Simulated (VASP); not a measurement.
Te2Pd, 3 atoms in the cell. It takes space group Fm-3m (No. 225, cubic). Conventional cell: a = 6.675 Å, b = 6.675 Å, c = 6.675 Å, α = 90.00°, β = 90.00°, γ = 90.00°. Around Pd (site symmetry m-3m) lie 8 Te at 2.89 Å. Te (site symmetry -43m) is surrounded by 4 Pd at 2.89 Å. Measurements of this composition are mostly on another form, of space group No. 164.

```yaml
Program: VASP 6.6.1
Task: single point
Functional: PBEsol
Potentials_or_basis: VASP PAW PBE potentials, release 64 (Pd, Te)
Cutoff: 520 eV
k_mesh: 5 × 5 × 5
Occupations: gaussian, width 0.05 eV
Spin: collinear spin, zero start
Starting_moments: "[0.0, 0.0, 0.0] μB"
Hubbard_terms: Pd d U = 7 eV
Further_INCAR_settings: ALGO = Fast; EDIFF = 1e-06; NBANDS = 22
```

Potentials or basis: VASP PAW PBE potentials, release 64 (Pd, Te).

Run with:

```sh
$ cat potpaw_PBE.64/Pd/POTCAR potpaw_PBE.64/Te/POTCAR > POTCAR
$ mpirun -np 1 vasp_std > vasp.out
```

Hardware: 1 thread of Intel(R) Xeon(R) Platinum 8559C (Emerald Rapids) (shared host).

Question: How long does it take, and how much memory?

Answer: Wall time 26 s on 1 thread of Intel(R) Xeon(R) Platinum 8559C (Emerald Rapids), with other jobs on the host, peak memory 0.24 GiB. Counts: scf iterations 14, k points 10.
